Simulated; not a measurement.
Method: DFT PBE, scalar-relativistic, plane waves, PAW. Settings: cutoff 420 eV, Γ-centred meshes spaced at most about 0.3 Å⁻¹, and about 0.25 Å⁻¹ or finer for metals (2π included), Gaussian smearing. Spin is collinear.

Temperature and zero-point effects are left out.

Two relaxed structures of VSnTe3:

A. (parallel moments up to 2.0 μB) Space group C2/m (No. 12), monoclinic, a = 7.550 Å, b = 12.993 Å, c = 7.044 Å, β = 117.5°. V is surrounded by 6 Te at 2.75–2.79 Å; Sn has 4 Te at 2.91–3.05 Å and 1 Sn at 3.37 Å; Te on a site of symmetry 1 has 2 V at 2.75–2.76 Å and 1 Sn at 2.91 Å; Te on a site of symmetry m is surrounded by 2 V at 2.79 Å, 2 Sn at 2.99–3.05 Å and 1 Te at 3.47 Å.

B. (parallel moments up to 1.8 μB) Space group P-31m (No. 162), trigonal, a = 7.442 Å, c = 6.186 Å. V has 6 Te at 2.75 Å; Sn has 3 Te at 2.92 Å and 2 Sn at 3.03–3.15 Å; around Te lie 2 V at 2.75 Å and 1 Sn at 2.92 Å.

Question: Which would you expect to be lower, and how large is the difference?

Answer: A is lower, by 10 meV/atom. A has space group C2/m (No. 12), 30.6 Å³/atom and no gap on its mesh; B has space group P-31m (No. 162), 29.7 Å³/atom and no gap. Counting Te atoms around Sn and V (those within 1.25 times the shortest such distance or 1.15 times the sum of covalent radii), A has V 6, Sn 4 and B has V 6, Sn 3. The lower one is the more open, so pressure narrows the difference. Both come from invented guesses. The lowest form computed isn't among them: it has space group P3m1 (No. 156), 30.4 Å³/atom and lies 48 meV/atom below the best shown.

For metals, differences of a few meV/atom aren't resolved. These runs have no spin–orbit coupling, which can matter for Te. The magnetic state reached may not be the lowest. Cells relaxed within their symmetry can be saddle points. Some structure types and database cells were kept out of the candidates from the start, so a known form may be missing.
